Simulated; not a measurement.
Method: DFT PBE, scalar-relativistic, plane waves, PAW. Settings: cutoff 420 eV, Γ-centred meshes spaced at most about 0.3 Å⁻¹, and about 0.25 Å⁻¹ or finer for metals (2π included), Gaussian smearing. Spin is collinear in cells that carry moments; the others ran without spin or lost their moments.

Each guess is relaxed in cell and atoms at zero pressure, on a coarse mesh first where it starts far from rest and then on a converged one. The steps can't lower the symmetry of the start, but it can rise. Energies are static (0 K, no zero-point motion).

Two unrelaxed guesses for Li₄TaO:

A.

```
CELL_PARAMETERS angstrom
2.56794 0.00000 0.00000
0.00000 2.56794 0.00000
0.00000 0.00000 9.67681
ATOMIC_POSITIONS crystal
Li 0.50000 0.50000 0.36453
Li 0.50000 0.50000 0.86434
Li 0.50000 0.50000 0.13566
Li 0.50000 0.50000 0.63547
Ta 0.00000 0.00000 0.50000
O 0.00000 0.00000 0.00000
```

B.

```
CELL_PARAMETERS angstrom
3.70311 0.00000 0.00000
0.00000 3.70311 0.00000
0.00000 0.00000 3.08519
ATOMIC_POSITIONS crystal
Li 0.77142 0.50000 0.28629
Li 0.22858 0.50000 0.28629
Li 0.50000 0.77142 0.28629
Li 0.50000 0.22858 0.28629
Ta 0.50000 0.50000 0.77858
O 0.50000 0.50000 0.43754
```

Question: Which guess leads to the lower structure, and by how much?

Answer: A ends lower, by 0.45 eV/atom. A: P4/mmm at 10.6 Å³/atom → P4/mmm at 15.7 Å³/atom; B: P4mm at 7.1 Å³/atom → P4/mmm at 35.0 Å³/atom. Counting Li or Ta atoms around O (for each partner element, those within 1.25 times its shortest distance or 1.15 times the sum of covalent radii, where it is the nearest in units of that sum or under 1.3; a plus sign parts groups by distance over the sum of covalent radii), the end of A has O 8 and the end of B has O 2+4. End of A. Conventional cell: a = 2.667 Å, c = 13.264 Å. Around Li on its first site lie 4 Li at 2.67 Å, 4 Ta at 3.02 Å and 1 Li at 3.33 Å; around Ta lie 4 Ta at 2.67 Å and 8 Li at 3.02 Å; O is surrounded by 8 Li at 2.11 Å and 4 O at 2.67 Å; 1 more site not described. End of B. Conventional cell: a = 7.310 Å, c = 3.929 Å. Around Li lie 1 O at 2.17 Å, 2 Ta at 2.92 Å and 3 Li at 2.98–3.06 Å; Ta has 2 O at 1.96 Å and 8 Li at 2.92 Å; O is surrounded by 2 Ta at 1.96 Å and 4 Li at 2.17 Å.

Ends held by symmetry can be saddle points. These runs have no spin–orbit coupling, which can matter for Ta. A magnetic state wasn't ruled out in cells without spin, among them P4/mmm at 15.7 Å³/atom. The magnetic state reached may not be the lowest. Some candidate types were left out of the draw beforehand, so a known form may be missing.
